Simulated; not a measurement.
Settings compared: ThPb$_{3}$

The input file (plane waves):

```yaml
crystal:
  lattice:
    - [4.922311, 0.0, 0.0]
    - [0.0, 4.922311, 0.0]
    - [0.0, 0.0, 4.922311]
  atoms:
    - { symbol: Pb, position: [0.0, 0.5, 0.5] }
    - { symbol: Pb, position: [0.5, 0.0, 0.5] }
    - { symbol: Pb, position: [0.5, 0.5, 0.0] }
    - { symbol: Th, position: [0.0, 0.0, 0.0] }
  symmetry: { tolerance: 0.0003 }
kpoints:
  mp_grid: { grid: [4, 4, 4], shift: [0, 0, 0] }
magnetization:
  spin_polarized: false
scf:
  occupations: { method: fermi_dirac }
hamiltonian:
  pseudopotentials: { kind: paw }
  xc: pbe
basis:
  ecutwfc: 420
output:
  forces: true
  stress: true
  eigenvalues: true
```

Run with:

```bash
dft run input.yaml --threads 1 --pin off --max-ram 2560MiB --backend cpu --events-out ev --progress --plain --runs-dir out
```

Origin of the cell: a known structure type with other elements, at an estimated volume, so it need not be a known compound.

The smearing width isn't typed, so it takes its default of 0.1 eV.

Output of this run (shortened):

```
Pseudopotentials: kind: paw
Pseudopotential: Pb, paw, valence charge 14, recommended cutoff 420 eV (normal), Pb.paw
Pseudopotential: Th, paw, valence charge 12, recommended cutoff 420 eV (normal), Th.paw
Functional definition: PBE
  exchange = pbe_x(kappa = kappa, mu = beta*pi^2/3)
  correlation = pbe_c(beta = beta)
Crystal: 4 atoms, lattice volume = 119.263 Å³
Basis set: ecut = 420 eV, 2325 PW (Γ), exchange–correlation on 72×72×72 points (8 copies of the dense FFT grid, shifted against one another)
Bands: 33, of which v1, the nominal top of the filled ones, is band 27 counted from 1 (26 counted from 0)
Symmetry: 48 space group operations
Space group: Pm-3m (ITA 221), of the structure as read, at distance tolerance 1.5e-3 Å
k-points: 10 of 64
[… 4 lines left out …]
Initial density: superposition of atomic densities (neutral atoms: chi_scale 0, normalization atom), corrected by the library's trained network
Functional: x = pbe(κ = 0.804, μ = 0.219515), c = pbe(β = 0.066725)
SCF iter   1: F=—  HF=-48953.839171 eV  Δρ=3.86e-3  dr2=5.57e-2
SCF iter   2: F=—  HF=-48953.834899 eV  Δρ=1.76e-3  dr2=9.10e-3
SCF iter   3: F=—  HF=-48953.834278 eV  Δρ=6.22e-4  dr2=8.04e-4
SCF iter   4: F=—  HF=-48953.834169 eV  Δρ=1.17e-4  dr2=3.13e-5
SCF iter   5: F=—  HF=-48953.834199 eV  Δρ=4.98e-5  dr2=6.77e-6
SCF iter   6: F=—  HF=-48953.834198 eV  Δρ=1.27e-5  dr2=3.87e-7
SCF iter   7: F=-48953.834198 eV  HF=-48953.834198 eV  Δρ=4.30e-6  dr2=4.49e-8
SCF 1 converged in 7 iterations: F = -48953.834198 eV  dr2 = 4.49e-8
SCF converged after 7 iterations
Free energy (F): -48953.834198 eV
Harris-Foulkes:  -48953.834198 eV  (|F-HF|=1.32e-8)
Internal energy: -48953.692406 eV  (E = F + TS)
E sigma→0 (E₀):  -48953.763302 eV
Entropy (-TS):   -0.141792 eV (-35.448 meV/atom)
Fermi energy:    12.752230 eV
--- Per-component energies (eV) ---
  E_band       = -70.180075
  E_kinetic    = 1095.849036
  E_local      = -3337.490520  (includes V_loc(G=0)·N_el)
  E_nonlocal   = 1210.110507
  E_hartree    = 1298.631033
  E_xc         = -1048.958786
  E_vxc        = -572.873037  (∫ρ·V_xc dr)
  E_paw        = -43273.091431  (= ΣΔE_a)
  E_vpaw       = -1063.039974  (= ΣTr[D̂ρ^β])
  E_aug_tail   = 0.000144  (compensation charges beyond the density's cutoff)
  E_ewald      = -4898.742389
  E_smearing   = -0.141792  (= −TS)
  Σ components = -48953.834198   (vs F -48953.834198, Δ=0.00e0)
--- Forces (eV/Å), atoms counted from 1 ---
  atom   1  Pb     0.000000    -0.000000    -0.000000
  atom   2  Pb     0.000000    -0.000000     0.000000
  atom   3  Pb     0.000000    -0.000000     0.000000
  atom   4  Th    -0.000000     0.000000    -0.000000
  max |Σ_I F_I| component: 0.0 eV/Å
--- Stress (GPa, compression-positive) ---
        0.287726       0.000000       0.000000
        0.000000       0.287726       0.000000
        0.000000       0.000000       0.287726
  P = ⅓ Tr σ = 0.2877 GPa (2.877 kbar)
```

The same input was run again with these changes:

1. `scf.eigensolver.kind` default → davidson; `scf.algorithm` default → density_mixing; `basis.xc_grid` default → 1
2. `scf.mixing.algorithm` default → broyden; `scf.mixing.beta` default → 0.1; `crystal.symmetry` { tolerance: 0.0003 } → { detect: false }; `scf.convergence.dr2_threshold` default → 1.0e-05
3. `hamiltonian.hubbard` default → { sites: [{ species: Th, l: f, u_eff: 3.0 }], double_counting: fll }; `basis.ecutwfc` 420 → "29.4 Ry"
4. `basis.ecutwfc` 420 → "520 ev"; `scf.max_iter` default → 100

| run | end | SCF iterations | P (GPa) | max force component (eV/Å) | moment (μB) | ΔE(σ→0) (meV/atom) |
| --- | --- | --- | --- | --- | --- | --- |
| base | converged | 7 | 0.29 | 0.000 | – | 0 |
| 1 | converged | 8 | 0.29 | 0.000 | – | 0.00 |
| 2 | converged | 7 | 0.28 | 0.000 | – | 0.00 |
| 3 | converged | 8 | 1.49 | 0.000 | – | – |
| 4 | input refused | 0 | – | – | – | – |

Energies are compared only where functional, datasets, charge and starting cell are the same.

Caveats of the base run: no spin-orbit coupling, though heavy elements are present; the k mesh is coarse if the cell is a metal.

Run 2: the SCF threshold is loose for forces.
Run 3: the cutoff lies below the datasets' advice.

The base run ran for 2.4 s on 1 thread of Arm Neoverse V2, on a shared host, peak memory 0.37 GiB, from the program's own first density.
